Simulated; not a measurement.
# Structure optimisation: rubidium, hcp

Level of theory: DFT, LDA (PW92), plane waves (420 eV) with PAW, scalar-relativistic. (PAW data from PBE, frozen cores regenerated.)

k-point mesh 7×7×4, Fermi-Dirac smearing 0.1 eV, no spin polarisation. Cell and atoms relax.

Starting structure:

```xyz
2
Lattice="4.9757 0.0000 0.0000 -2.4878 4.3091 0.0000 0.0000 0.0000 8.1253" Properties=species:S:1:pos:R:3 pbc="T T T"
Rb    0.0000    2.8727    2.0313
Rb    2.4878    1.4364    6.0939
```

Question: The pressure at the start is -0.3 GPa. By how much does the volume change?

Answer: From 87.10 to 78.10 Å³ per atom, -10.3 %. The final cell has a = 4.782 Å, c = 7.886 Å (c/a = 1.649).

Question: How much energy does the relaxation gain?

Answer: 10.1 meV per atom.

The run behind this (2 atoms in its input) took 5.2 s of wall time on 2 threads (processor not recorded). The program was a development build.
